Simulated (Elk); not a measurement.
# CuO (P-6m2) in Elk: reference runs, part 2 of 2

Elk 11.2.3 (patched build).

## 3. Single point, PBE (atoms moved at random, drawn with an rms of 0.05 Å)

The input, elk.in:

```
tasks
  0

xctype
  20

rgkmax
  8.0

gmaxvr
  14.0

lmaxapw
  9

lmaxo
  8

nrmtscf
  1.5

nempty
  8

epspot
  1e-06

epsengy
  1e-05

maxscl
  120

stype
  3

swidth
  0.001837466

tforce
  .true.

sppath
  './'

avec
  5.35987765830 0.00000000000 0.00000000000
  -2.67993881970 4.64179021581 0.00000000000
  0.00000000000 0.00000000000 5.23097503628

atoms
  2
  'Cu.in'
  1
  0.0118650000 0.0046010000 -0.0191100000   0.000 0.000 0.000
  'O.in'
  1
  0.6452750000 0.3278360000 0.5076110000   0.000 0.000 0.000

ngridk
  11 11 10
```

The input, Cu.in:

```
 'Cu'                                       : spsymb
 'copper'                                   : spname
  -29.0000                                  : spzn
   115837.2717                              : spmass
  0.371391E-06    2.0500    42.9740    500    : rminsp, rmt, rmaxsp, nrmt
  10                                        : nstsp
   1   0   1   2.00000  T                   : nsp, lsp, ksp, occsp, spcore
   2   0   1   2.00000  T
   2   1   1   2.00000  T
   2   1   2   4.00000  T
   3   0   1   2.00000  T
   3   1   1   2.00000  F
   3   1   2   4.00000  F
   3   2   2   4.00000  F
   3   2   3   6.00000  F
   4   0   1   1.00000  F
   1                                        : apword
    0.1500   0  F                           : apwe0, apwdm, apwve
   0                                        : nlx
   5                                        : nlorb
   0   2                                    : lorbl, lorbord
    0.1500   0  F                           : lorbe0, lorbdm, lorbve
    0.1500   1  F
   1   2                                    : lorbl, lorbord
    0.1500   0  F                           : lorbe0, lorbdm, lorbve
    0.1500   1  F
   2   2                                    : lorbl, lorbord
    0.1500   0  F                           : lorbe0, lorbdm, lorbve
    0.1500   1  F
   1   2                                    : lorbl, lorbord
    0.1500   0  F                           : lorbe0, lorbdm, lorbve
   -2.6152   0  T
   2   2                                    : lorbl, lorbord
    0.1500   0  F                           : lorbe0, lorbdm, lorbve
   -0.1918   0  T
```

The input, O.in:

```
 'O'                                        : spsymb
 'oxygen'                                   : spname
  -8.00000                                  : spzn
   29165.12205                              : spmass
  0.707107E-06    1.5300    30.4661    300    : rminsp, rmt, rmaxsp, nrmt
   4                                        : nstsp
   1   0   1   2.00000  T                   : nsp, lsp, ksp, occsp, spcore
   2   0   1   2.00000  F
   2   1   1   2.00000  F
   2   1   2   2.00000  F
   1                                        : apword
    0.1500   0  F                           : apwe0, apwdm, apwve
   0                                        : nlx
   3                                        : nlorb
   0   2                                    : lorbl, lorbord
    0.1500   0  F                           : lorbe0, lorbdm, lorbve
    0.1500   1  F
   1   2                                    : lorbl, lorbord
    0.1500   0  F                           : lorbe0, lorbdm, lorbve
    0.1500   1  F
   0   2                                    : lorbl, lorbord
    0.1500   0  F                           : lorbe0, lorbdm, lorbve
   -0.8727   0  T
```

Potentials or basis: APW+lo.

On the command line:

```console
> OMP_NUM_THREADS=4 elk
```

INFO.OUT:

```text
┌─────────────────────────┐
│ Elk code version 11.2.3 │
└─────────────────────────┘

All units are atomic (Hartree, Bohr, etc.)

┌─────────────────────────────────────────────────┐
│ Ground-state run starting from atomic densities │
└─────────────────────────────────────────────────┘

Lattice vectors :
   5.359877658       0.000000000       0.000000000
  -2.679938820       4.641790216       0.000000000
   0.000000000       0.000000000       5.230975036

Reciprocal lattice vectors :
   1.172262822      0.6768062529      -0.000000000
   0.000000000       1.353612510       0.000000000
   0.000000000      -0.000000000       1.201149932

Unit cell volume      :    130.1436651
Brillouin zone volume :    1.905972245

Muffin-tin inner radius fraction :   0.1000000000E-01

Nuclei treated as point charges

Species : 1 (Cu)
 parameters loaded from : Cu.in
 name : copper
 nuclear charge    :   -29.00000000
 electronic charge :    29.00000000
 atomic mass :    115837.2717
 muffin-tin radius :    2.050000000
 number of radial points in muffin-tin :    749
 inner part over the whole radius :   0.9840929475E-02
 number on inner part of muffin-tin    :    532
 approximate nuclear radius :   0.7406004541E-04
 number of mesh points to nuclear radius :    269
 atomic positions (lattice), magnetic fields (Cartesian) :
[... 206 lines left out ...]
 interstitial                :    2.815443924
 muffin-tins (core leakage)
  species : 1 (Cu)
   atom 1                    :    27.34187561     (  0.1089376423E-02)
  species : 2 (O)
   atom 1                    :    6.842680465     ( -0.6584211207E-06)
 total in muffin-tins        :    34.18455608
 total calculated charge     :    36.99875815
 total charge                :    37.00000000
 error                       :   0.1241853962E-02

RMS change in Kohn-Sham potential (target) :   0.3341798470E-06 (  0.1000000000E-05)
Absolute change in total energy (target)   :   0.1693581453E-05 (  0.1000000000E-04)

Convergence targets achieved

┌──────────────────┐
│ Loop number : 19 │
└──────────────────┘

Energies :
 Fermi                       :     0.23993798912238
 sum of occupied eigenvalues :     -984.46352804694
 electron kinetic            :      1758.4155758425
 core electron kinetic       :      1556.9901012612
 Coulomb                     :     -3412.5164730212
 Coulomb potential           :     -2644.0494884170
 nuclear-nuclear             :     -287.59161350325
 electron-nuclear            :     -3613.9918406534
 Madelung                    :     -2090.4917288127
 xc potential                :     -98.829615472501
 exchange                    :     -74.456189672948
 correlation                 :     -1.6736430101637
 electron entropic           :    -0.82413812661460E-03
 total energy                :     -1730.2315539999
[... 9 lines left out ...]
Charges :
 core                        :    14.00000000
 valence                     :    23.00000000
 interstitial                :    2.815443904
 muffin-tins (core leakage)
  species : 1 (Cu)
   atom 1                    :    27.34187593     (  0.1089376386E-02)
  species : 2 (O)
   atom 1                    :    6.842680164     ( -0.6584206003E-06)
 total in muffin-tins        :    34.18455610
 total calculated charge     :    36.99875815
 total charge                :    37.00000000
 error                       :   0.1241853915E-02

┌──────────────────────────────┐
│ Self-consistent loop stopped │
└──────────────────────────────┘

Warning : core states of species 1 leak from the muffin-tin :   0.1089376386E-02

Warning : forces by one radial function for each l from d on (see nxlo)

Wrote STATE.OUT

Warning : forces can be off the total's slope at a low rgkmax or by a GGA

Forces :
 species :    1 (Cu)
  atom :    1
   Hellmann-Feynman          :     0.12340299    0.04259523   -0.16545142
   IBS                       :    -0.12257119   -0.04321616    0.17091408
   total force               :     0.00083180   -0.00062092    0.00546265
   total magnitude           :     0.00556040
 species :    2 (O)
  atom :    1
   Hellmann-Feynman          :     0.03997659    0.01418384   -0.04759325
   IBS                       :    -0.04080840   -0.01356292    0.04213060
   total force               :    -0.00083180    0.00062092   -0.00546265
   total magnitude           :     0.00556040
```

stdout:

```text
┌─────────────────────────────────┐
│ Elk code version 11.2.3 started │
└─────────────────────────────────┘

Info(readinput): the functional depends on the density's gradient
 twice the muffin-tin radial points are taken where nrmtscf is not given

┌──────────────────┐
│ Current task : 0 │
└──────────────────┘

Info(findsymcrys): atomic basis shift (lattice) :
  0.9881350000      0.9953990000      0.1911000000E-01
See GEOMETRY.OUT for new atomic positions

┌──────────────────┐
│ Elk code stopped │
└──────────────────┘
```

What came out:

```
Free energy                          : -47081.9991 eV
Largest force                        : 0.286 eV/Å
Band gap on the k mesh               : none (metal or under the smearing width)
Density of states at the Fermi level : 2.82 states/eV per cell
```

Forces in eV/Å, atoms in the order of the input:
```
Cu   0.043 -0.032  0.281
O   -0.043  0.032 -0.281
```

Levels at points of the mesh, in eV from the Fermi level:
```tsv
k point	band 10	band 11	band 12	band 13	band 14	band 15
(0.00, 0.00, 0.00)	-1.68	-0.31	-0.01	1.05	15.12	16.49
(0.00, 0.00, 0.50)	-1.52	-0.46	0.08	7.07	7.62	20.88
```

Caveat: with lmaxo under 10 this program's forces and energies of distorted or low-symmetry cells aren't converged; an odd number of electrons without spin polarisation forces a metal; a magnetic or distorted state may lie lower; the run has no spin polarisation; semilocal functionals often make such compounds metallic where correlation or magnetic order opens a gap, which also shifts bond lengths; forces at this basis size can be off by some per cent; some core charge leaks from the spheres.
